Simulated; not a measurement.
An input:

```yaml
crystal:
  lattice:
    - [4.6549393048, 0.0, 0.0]
    - [-2.3274696524, 4.031295691, 0.0]
    - [0.0, 0.0, 7.6015158847]
  atoms:
    - { symbol: K, position: [0.3333333333, 0.6666666667, 0.25] }
    - { symbol: K, position: [0.6666666667, 0.3333333333, 0.75] }
hamiltonian:
  xc: rpbe
  pseudopotentials:
    kind: paw
    paw:
      K: "pseudopotentials/K.paw"
basis:
  ecutwfc: 420
  fft_grid_basis: typed
kpoints:
  mp_grid: { grid: [8, 8, 4], shift: [0, 0, 0] }
magnetization:
  spin_polarized: false
scf:
  occupations: { method: fermi_dirac, width: 0.1 }
relax:
  max_steps: 60
  f_tol: 0.01
  cell: {}
```

Terminal output

```
Engine: dft, aarch64-unknown-linux-gnu
Pseudopotentials: kind: paw
Pseudopotential: K, paw, valence charge 9, recommended cutoff 420 eV (normal) 
Functional definition: RPBE
  parameter kappa = 0.804
  parameter beta = 0.06672455060314922
  exchange = rpbe_x(kappa = kappa, mu = beta*pi^2/3)
  correlation = pbe_c(beta = beta)
Crystal: 2 atoms, lattice volume = 142.646 Å³
Basis set: ecut = 420 eV, 2779 PW (Γ), exchange–correlation on 64×64×108 points (8 copies of the dense FFT grid, shifted against one another)
Bands: 13, of which v1, the nominal top of the filled ones, is band 9 counted from 1 (8 counted from 0)
Symmetry: 24 space group operations
Space group: P63/mmc (ITA 194), of the structure as read, at distance tolerance 5.2e-5 Å
k-points: 30 of 256
Non-local potential: K, projectors of the file, l = 0: 3, l = 1: 2, l = 2: 2
PAW form: soft (Blöchl's): semilocal exchange-correlation on the pseudo side does not see the compensation charge
PAW frozen core: K, regenerated for the run's functional, and the local potential with it (the file was generated under x = pbe(κ = 0.804, μ = 0.2195149727645171), c = pbe(β = 0.06672455060314922))
PAW one-centre angular grid: K, 110 points (default); XC on 64 Gauss nodes
Initial density: superposition of atomic densities (neutral atoms: chi_scale 0, normalization atom), corrected by the library's trained network
Initial wavefunctions: pseudopotential atomic-orbital guess
Functional: x = rpbe, c = pbe(β = 0.06672455060314922)
SCF iter   1: F=—  HF=-3084.173449 eV  |F-HF|=—  |Δ(HF+E_count)|=         —  Δρ=1.59e-3  dr2=1.94e-3  ethr=1.77e-3  ⟨swp⟩=6.5  Hψ=2619  notcnv=0
SCF iter   2: F=—  HF=-3084.172973 eV  |F-HF|=—  |Δ(HF+E_count)|=   4.76e-4  Δρ=9.01e-4  dr2=8.77e-4  ethr=1.08e-5  ⟨swp⟩=1.7  Hψ=747  notcnv=0
SCF iter   3: F=—  HF=-3084.173296 eV  |F-HF|=—  |Δ(HF+E_count)|=   3.23e-4  Δρ=2.14e-4  dr2=8.20e-5  ethr=4.87e-6  ⟨swp⟩=2.7  Hψ=686  notcnv=0
SCF iter   4: F=—  HF=-3084.173292 eV  |F-HF|=—  |Δ(HF+E_count)|=   4.12e-6  Δρ=8.63e-5  dr2=3.00e-5  ethr=4.55e-7  ⟨swp⟩=2.0  Hψ=602  notcnv=0
SCF iter   5: F=—  HF=-3084.173303 eV  |F-HF|=—  |Δ(HF+E_count)|=   1.08e-5  Δρ=3.95e-5  dr2=5.43e-6  ethr=1.67e-7  ⟨swp⟩=1.7  Hψ=422  notcnv=0
SCF iter   6: F=—  HF=-3084.173304 eV  |F-HF|=—  |Δ(HF+E_count)|=   1.16e-6  Δρ=1.29e-5  dr2=2.59e-7  ethr=3.02e-8  ⟨swp⟩=1.7  Hψ=422  notcnv=0
SCF iter   7: F=-3084.173304 eV  HF=-3084.173304 eV  |F-HF|=4.28e-9  |Δ(HF+E_count)|=   5.36e-8  Δρ=1.51e-6  dr2=4.38e-9  ethr=5.56e-10  ⟨swp⟩=4.0  Hψ=1342  notcnv=0
SCF 1 converged in 7 iterations: F = -3084.173304 eV  dr2 = 4.38e-9
...
Initial wavefunctions: pseudopotential atomic-orbital guess (no wavefunctions were taken with the density)
iter 1 solved again at ethr=7.78e-8 eV; its pass at ethr=3.10e-3 eV (dr2=1.40e-5 eV) is discarded
SCF iter   1: F=—  HF=-3084.200060 eV  |F-HF|=—  |Δ(HF+E_count)|=         —  Δρ=2.10e-5  dr2=6.75e-8  ethr=7.78e-8  ⟨swp⟩=3.0  Hψ=3718  notcnv=0
SCF iter   2: F=—  HF=-3084.200094 eV  |F-HF|=—  |Δ(HF+E_count)|=   3.43e-5  Δρ=1.11e-5  dr2=1.95e-8  ethr=3.75e-10  ⟨swp⟩=2.0  Hψ=665  notcnv=0
SCF iter   3: F=—  HF=-3084.200096 eV  |F-HF|=—  |Δ(HF+E_count)|=   1.68e-6  Δρ=3.25e-7  dr2=4.55e-10  ethr=1.08e-10  ⟨swp⟩=2.0  Hψ=691  notcnv=0
SCF iter   4: F=—  HF=-3084.200096 eV  |F-HF|=—  |Δ(HF+E_count)|=  3.09e-10  Δρ=2.10e-7  dr2=2.51e-10  ethr=2.53e-12  ⟨swp⟩=1.7  Hψ=422  notcnv=0
SCF iter   5: F=—  HF=-3084.200096 eV  |F-HF|=—  |Δ(HF+E_count)|=  1.08e-10  Δρ=8.48e-8  dr2=3.12e-11  ethr=1.40e-12  ⟨swp⟩=1.7  Hψ=422  notcnv=0
SCF iter   6: F=-3084.200096 eV  HF=-3084.200096 eV  |F-HF|=4.55e-13  |Δ(HF+E_count)|=  1.18e-11  Δρ=2.10e-8  dr2=7.88e-13  ethr=1.00e-12  ⟨swp⟩=4.9  Hψ=1399  notcnv=0
SCF 5 converged in 6 iterations: F = -3084.200096 eV  dr2 = 7.88e-13
relax step   5: F+E_penalty+E_count = -3084.20009569 eV  Δ(F+E_penalty+E_count) = -7.463e-5 eV  max|allowed force component| = 2.313e-18 eV/Å  Δτ_max = 0.0000 Å  P = +0.007 GPa  Ω = 161.565 Å³  stress off target by 8.97e-3 GPa  SCF on the basis re-selected at this cell (its energy is not comparable with the rows above)  (6 SCF iters)
basis re-selected at this cell: Δ(F+E_penalty+E_count) = -7.463e-5 eV, ΔP = +0.001 GPa vs the last step (what re-selecting the basis moved, of the pressure what is left beyond the Pulay correction that the steps carried, after the strain that the cell walked since its last selection, with what the two solves' SCF thresholds leave and, on support functions, any second-order correction that the steps lacked; it is no measure of the basis error at this ecutwfc). The dense FFT grid was sized anew with the basis: this SCF ran on 36×36×54 points, the steps before it on 32×32×54, so part of this shift can come from that change (see relax.cell in the input reference). This SCF's stress stands 8.97e-3 GPa from its target on what of the cell is left free (relax.cell.stress_tol is 5.00e-2 GPa) and its largest allowed force component is 2.31e-18 eV/Å (relax.f_tol is 1.00e-2 eV/Å): within both
SCF converged after 6 iterations
Free energy (F): -3084.200096 eV
Harris-Foulkes:  -3084.200096 eV  (|F-HF|=4.55e-13)
Internal energy: -3084.148169 eV  (E = F + TS)
E sigma→0 (E₀):  -3084.174132 eV
Entropy (-TS):   -0.051927 eV (-25.964 meV/atom)
Fermi energy:    1.492161 eV
--- Per-component energies (eV) ---
  E_band       = -292.082606
  E_kinetic    = 504.524451
  E_local      = -1549.861745  (includes V_loc(G=0)·N_el)
  E_nonlocal   = 24.001824
  E_hartree    = 556.191424
  E_xc         = -269.017552
  E_vxc        = -326.635015  (∫ρ·V_xc dr)
  E_paw        = -1570.620496  (= ΣΔE_a)
  E_vpaw       = -56.494936  (= ΣTr[D̂ρ^β])
  E_aug_tail   = -0.000007  (compensation charges beyond the density's cutoff)
  E_ewald      = -779.267456
  E_core_change = -0.098611  (= ΣΔE_core)
  E_smearing   = -0.051927  (= −TS)
  E_closure    = 0.000000  (closes the sum)
  Σ components = -3084.200096   (vs F -3084.200096, Δ=0.00e0)
--- Forces (eV/Å), atoms counted from 1 ---
  atom   1  K      0.00000000     0.00000000     0.00000000
  atom   2  K      0.00000000    -0.00000000    -0.00000000
  max |Σ_I F_I| component: 2.89e-19 eV/Å
--- Stress (GPa, compression-positive) ---
        0.008974      -0.000000      -0.000000
       -0.000000       0.008974      -0.000000
       -0.000000      -0.000000       0.004122
  P = ⅓ Tr σ = 0.0074 GPa (0.074 kbar)
--- Relaxed structure (4 steps of the walk, 4 accepted, 1 SCFs on fresh bases) ---
  F+E_penalty+E_count = -3084.20009569 eV   max|allowed force component| = 2.313e-18 eV/Å   (the final SCF, on the basis selected at the relaxed cell)
  cell:  # Å, volume = 161.5650 Å³
    - [4.854048231625103, 0.0, 9.150965993132352e-34]
    - [-2.4270241158125514, 4.20372907978227, 1.6158990496995355e-34]
    - [1.9613379800132975e-33, 1.1674630833412481e-33, 7.917869874887517]
  atoms:
    - { symbol: K, position: [0.3333333333333333, 0.6666666666666666, 0.25] }
    - { symbol: K, position: [0.6666666666666666, 0.3333333333333333, 0.7500000000000001] }
```

The RPBE relaxation behind this (2 atoms in its input) took 6.4 s on 2 threads (processor not recorded). The program was a development build.
